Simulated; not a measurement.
Computed with an electronic-structure code, DFT PBE, scalar-relativistic, plane waves, PAW. All cells share a 420 eV cutoff and Γ-centred k meshes spaced about 0.3 Å⁻¹ or finer (0.25 for metals, 2π included). No spin polarisation.

Relaxed structures of Ta5N, with energies over the first row. Coordination counts Ta atoms around N (those within 1.25 times the shortest such distance or 1.15 times the sum of covalent radii, 1.27 where that leaves under three; a plus sign parts nearer from farther groups).

```
#    form                        sites  V (Å³/atom)  coordination  ΔE (meV/atom)
1  I4/mmm          Ta 4e, 2a, 4e; N 2b         16.0         N 2+4              0
2    I4/m              Ta 2a, 8h; N 2b         16.3           N 6             47
3  P4/nmm  Ta 2c, 2c, 2c, 2c, 2c; N 2c         15.8           N 6             48
```

A further structure, relaxed alike:

```
Ta N
1.0
     3.05158    0.00000    0.00000
    -1.52579    2.64275    0.00000
     0.00000    0.00000   12.12856
Ta N
5 1
Direct
  0.66667 0.33333 0.89437
  0.33333 0.66667 0.10563
  0.66667 0.33333 0.30379
  0.33333 0.66667 0.69621
  0.00000 0.00000 0.50000
  0.00000 0.00000 0.00000
```

Q: Place it among the others.

A: It is the highest, 71 meV/atom above row 1, with space group P-3m1 (No. 164) and 16.3 Å³/atom. Counting Ta atoms around N, this cell has N 6 and row 1 has N 2+4. Around Ta on a site of symmetry 3m lie 3 N at 2.18 Å and 12 Ta at 2.98–3.11 Å; Ta on a second site of symmetry 3m is surrounded by 12 Ta at 2.96–3.05 Å; Ta on a site of symmetry -3m has 12 Ta at 2.96–3.05 Å; around N lie 6 Ta at 2.18 Å.

For metals, differences of a few meV/atom aren't resolved. Spin–orbit coupling, which can matter for Ta, is left out. Trial moments fell under 0.15 μB along the way in I4/mmm, I4/m, P4/nmm and P-3m1; another start might hold them. With atoms moved at random, row 3 came back. Row 1, row 2 and the further cell had no clear such test and can be saddle points.

Wall times, where recorded: PBE single point (8 runs, 6 to 12 atoms), 8.6 to 35 s each on one thread; PBE cell relaxation (4 runs, 6 to 12 atoms), 80 s to 3.4 min each on one thread; PBE phonon run, 19 min on 3 threads. They ran on Intel Xeon Platinum 8488C (Sapphire Rapids). Launch command of the longest: `dft run input.yaml --threads 3 --pin off --max-ram 7680MiB --backend cpu --events-out ev --progress --plain --runs-dir out`. The times give a sense of scale, and aren't a controlled comparison. The hosts were shared, and the program was a development build.
